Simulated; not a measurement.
## Structure optimisation: zirconium, simple cubic

Method: DFT, RPBE, plane waves (420 eV) with PAW, scalar-relativistic. (PAW data from PBE, frozen cores regenerated.)

k-point mesh 11×11×11, Fermi-Dirac smearing 0.1 eV, no spin polarisation. Cell and atoms relax.

Starting structure:

```yaml
crystal:
  lattice:
    - [2.9295905682, 0.0, 0.0]
    - [0.0, 2.9295905682, 0.0]
    - [0.0, 0.0, 2.9295905682]
  atoms:
    - { symbol: Zr, position: [0.0, 0.0, 0.0] }
hamiltonian:
  xc: rpbe
  pseudopotentials:
    kind: paw
    paw:
      Zr: "pseudopotentials/Zr.paw"
basis:
  ecutwfc: 420
  fft_grid_basis: typed
kpoints:
  mp_grid: { grid: [11, 11, 11], shift: [0, 0, 0] }
magnetization:
  spin_polarized: false
scf:
  occupations: { method: fermi_dirac, width: 0.1 }
relax:
  max_steps: 60
  f_tol: 0.01
  cell: {}
```

**Question.** What cell does the relaxation end in?

**Answer.** Pm-3m with a = 2.942 Å; 25.46 Å³ per atom against 25.14 at the start (1.3 %).

**Question.** How much energy does the relaxation gain?

**Answer.** 0.8 meV per atom.

The RPBE relaxation behind this took 1.7 s of wall time on 2 threads (processor not recorded). The program was a development build.
